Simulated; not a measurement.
Relaxed sheet of PtSe$_{2}$ (a trial structure of the 1T type), cell area A = 11.895 Å²:

```xyz
3
Lattice="3.7061 0.0000 0.0000 -1.8531 3.2096 0.0000 0.0000 0.0000 32.0000" Properties=species:S:1:pos:R:3 pbc="T T F"
Pt    0.0000    0.0000   16.0000
Se    0.0000    2.1397   17.3251
Se    1.8531    1.0699   14.6749
```

Method: DFT PBE+D3(BJ), scalar-relativistic, plane waves, PAW. Cutoff 420 eV; k points 12×12×1 on the computed 3-atom cell (Γ-centred); Gaussian smearing, width 0.02 eV; no spin polarisation. No periodic images along c.

Under biaxial strain, atoms relaxed, stress positive in compression; ΔE is the free energy at this smearing, of which the stress is the derivative:

| strain (%) | σxx (N/m) | σyy (N/m) | ΔE (meV/cell) | thickness (Å) |
| --- | --- | --- | --- | --- |
| -2 | 1.992 | 1.992 | 28.64 | 2.734 |
| +2 | -1.753 | -1.753 | 26.60 | 2.568 |

Q: Which in-plane elastic constants follow from the stresses?

A: With εxx = εyy = ε the tension along x is (C11 + C12)ε. The central difference gives C11 + C12 = (1.992 − (-1.753))/0.04 = 93.6 N/m and C22 + C12 = 93.6 N/m. The layer modulus for a change of area, (C11 + C22 + 2C12)/4, is 46.8 N/m.

Q: Do the energies agree?

A: The second difference [ΔE(−ε) + ΔE(+ε)]/(A·ε²) = (28.64 + 26.60) meV/(11.895 Å² × 0.0004) × 16.02 N/m per eV/Å² = 186.0 N/m should equal C11 + C22 + 2C12 = 187.2 N/m; they differ by 0.7 %, so the two routes agree. The stress in compression and in tension differ in size because of the third-order constants.

Q: The unstrained thickness between the outer atoms is 2.650 Å. How does it respond?

A: d ln t/dε = (2.568 − 2.734)/(2.650 × 0.04) = -1.57: the sheet thins as it is stretched, as its bonds turn towards the plane.

Q: The gap on the k mesh is 1.274 eV at −2 %, 1.378 eV unstrained and 1.362 eV at +2 %. What is its slope?

A: On the stretched side -8 meV a percent, on the compressed side 52 meV a percent. The slopes differ in sign or size, which suggests that different band extrema set the gap on the two sides.

The sheet gives way to biaxial strain mainly by opening and closing its Se-Pt-Se angles. It thins by less than bonds of fixed length would require, so the Pt-Se bonds also lengthen under tension and carry part of the load. The larger stress in compression, 1.992 against 1.753 N/m in size, reflects the usual anharmonicity: repulsion steepens as atoms approach, while bonding weakens as they separate.

The gap itself fits octahedral Pt(IV), with a filled t2g-like shell below empty Pt d-Se p antibonding states of eg character. Its drop at both strains probably reflects competition between Se p-derived valence states of in-plane and out-of-plane character, which respond differently to bond angle and interlayer Se-Se distance within the sheet. Three gap values cannot, however, distinguish a change of band edge from a smooth nonlinear shift of the same edges. Equal biaxial strain also leaves C11 and C12 unseparated, so neither Young's modulus nor the in-plane Poisson ratio follows.

Wall time of the runs with 3 atoms in the input, where recorded: PBE+D3(BJ) cell relaxation, 17 s on 2 threads of Arm Neoverse V2; PBE+D3(BJ) relaxation (5 runs), 21 to 27 s each on 2 threads of Intel Xeon Platinum 8488C (Sapphire Rapids). Launch command: `dft run input.yaml --threads 2 --pin off --max-ram 5120MiB --backend cpu --events-out ev --progress --plain --runs-dir out`. The times give a sense of scale, and aren't a controlled comparison. The hosts were shared, so the times are rough. The program was a development build.
